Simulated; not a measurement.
Input

```yaml
crystal:
  lattice:
    - [2.9391283464, 0.0, 0.0]
    - [-1.4695641732, 2.545359813, 0.0]
    - [0.0, 0.0, 4.6557727226]
  atoms:
    - { symbol: Ti, position: [0.3333333333, 0.6666666667, 0.25] }
    - { symbol: Ti, position: [0.6666666667, 0.3333333333, 0.75] }
hamiltonian:
  xc: pbesol
  pseudopotentials:
    kind: paw
    paw:
      Ti: "pseudopotentials/Ti.paw"
basis:
  ecutwfc: 420
  fft_grid_basis: typed
kpoints:
  mp_grid: { grid: [20, 20, 11], shift: [0, 0, 0] }
magnetization:
  spin_polarized: false
scf:
  occupations: { method: fermi_dirac, width: 0.1 }
output:
  stress: true
```

Terminal output

```
Warning: the record states the generating functional pbe (its physics header spells it `PBE`), which answers neither for hamiltonian.xc's functional nor for the pbesol family's — results may be inconsistent (PPs are generated against a specific XC)
Engine: dft, x86_64-unknown-linux-gnu
Pseudopotentials: kind: paw
Pseudopotential: Ti, paw, valence charge 12, recommended cutoff 420 eV (normal) 
Functional definition: PBEsol
  exchange = pbesol_x
  correlation = pbesol_c
Crystal: 2 atoms, lattice volume = 34.830 Å³
Basis set: ecut = 420 eV, 687 PW (Γ)
Bands: 16, of which v1, the nominal top of the filled ones, is band 12 counted from 1 (11 counted from 0)
Symmetry: 24 space group operations
Space group: P63/mmc (ITA 194), of the structure as read, at distance tolerance 3.3e-5 Å
k-points: 264 of 4400
Non-local potential: Ti, projectors of the file, l = 0: 3, l = 1: 2, l = 2: 3, l = 3: 1
PAW form: soft (Blöchl's): semilocal exchange-correlation on the pseudo side does not see the compensation charge
PAW frozen core: Ti, regenerated for the run's functional, and the local potential with it (the file was generated under x = pbe(κ = 0.804, μ = 0.2195149727645171), c = pbe(β = 0.06672455060314922))
PAW one-centre angular grid: Ti, 590 points (default); XC on 64 Gauss nodes
Initial density: superposition of atomic densities (neutral atoms: chi_scale 0, normalization atom), corrected by the library's trained network
Initial wavefunctions: pseudopotential atomic-orbital guess
Functional: x = pbesol(κ = 0.804, μ = 0.12345679012345678), c = pbesol(β = 0.046)
SCF iter   1: F=—  HF=-4947.814735 eV  |F-HF|=—  |Δ(HF+E_count)|=         —  Δρ=7.61e-3  dr2=1.55e-2  ethr=1.77e-3  ⟨swp⟩=4.4  Hψ=39188  notcnv=0
automatic band count: the SCF goes on with 20 bands, as 16 were too few: the levels above may hold too much charge
SCF iter   2: F=—  HF=-4947.810522 eV  |F-HF|=—  |Δ(HF+E_count)|=   4.21e-3  Δρ=3.88e-3  dr2=4.45e-3  ethr=6.45e-5  ⟨swp⟩=1.8  Hψ=7706  notcnv=0
SCF iter   3: F=—  HF=-4947.809270 eV  |F-HF|=—  |Δ(HF+E_count)|=   1.25e-3  Δρ=1.74e-4  dr2=4.47e-6  ethr=1.85e-5  ⟨swp⟩=2.9  Hψ=9171  notcnv=0
SCF iter   4: F=—  HF=-4947.809270 eV  |F-HF|=—  |Δ(HF+E_count)|=   2.40e-7  Δρ=4.64e-5  dr2=3.92e-7  ethr=1.86e-8  ⟨swp⟩=2.0  Hψ=8434  notcnv=0
iter 5 did not close the SCF: its close was put off for the readings that it lacked (scf_convergence_deferred on its scf_iter line)
SCF iter   5: F=-4947.809270 eV  HF=-4947.809270 eV  |F-HF|=1.59e-8  |Δ(HF+E_count)|=   1.24e-8  Δρ=9.44e-6  dr2=1.19e-8  ethr=1.63e-9  ⟨swp⟩=2.9  Hψ=8951  notcnv=0
SCF iter   6: F=-4947.809270 eV  HF=-4947.809270 eV  |F-HF|=3.09e-11  |Δ(HF+E_count)|=   1.73e-8  Δρ=1.19e-6  dr2=3.42e-10  ethr=4.94e-11  ⟨swp⟩=1.9  Hψ=14863  notcnv=0
SCF 1 converged in 6 iterations: F = -4947.809270 eV  dr2 = 3.42e-10
SCF converged after 6 iterations
Free energy (F): -4947.809270 eV
Harris-Foulkes:  -4947.809270 eV  (|F-HF|=3.09e-11)
Internal energy: -4947.731680 eV  (E = F + TS)
E sigma→0 (E₀):  -4947.770475 eV
Entropy (-TS):   -0.077590 eV (-38.795 meV/atom)
Fermi energy:    13.190768 eV
--- Per-component energies (eV) ---
  E_band       = -316.394783
  E_kinetic    = 543.967558
  E_local      = -1629.534635  (includes V_loc(G=0)·N_el)
  E_nonlocal   = 18.664646
  E_hartree    = 666.939234
  E_xc         = -193.125640
  E_vxc        = -242.638903  (∫ρ·V_xc dr)
  E_paw        = -2044.809190  (= ΣΔE_a)
  E_vpaw       = -340.731277  (= ΣTr[D̂ρ^β])
  E_aug_tail   = 0.000218  (compensation charges beyond the density's cutoff)
  E_ewald      = -2310.112639
  E_core_change = 0.278769  (= ΣΔE_core)
  E_smearing   = -0.077590  (= −TS)
  E_closure    = 0.000000  (closes the sum)
  Σ components = -4947.809270   (vs F -4947.809270, Δ=0.00e0)
--- Stress (GPa, compression-positive) ---
       -4.287966       0.000000       0.000000
        0.000000      -4.287966      -0.000000
        0.000000      -0.000000      -4.449650
  P = ⅓ Tr σ = -4.3419 GPa (-43.419 kbar)
```

Timing: the PBEsol equation of state behind this (2 atoms in its input) took 15 s (wall time) on one thread (processor not recorded). The program was a development build.
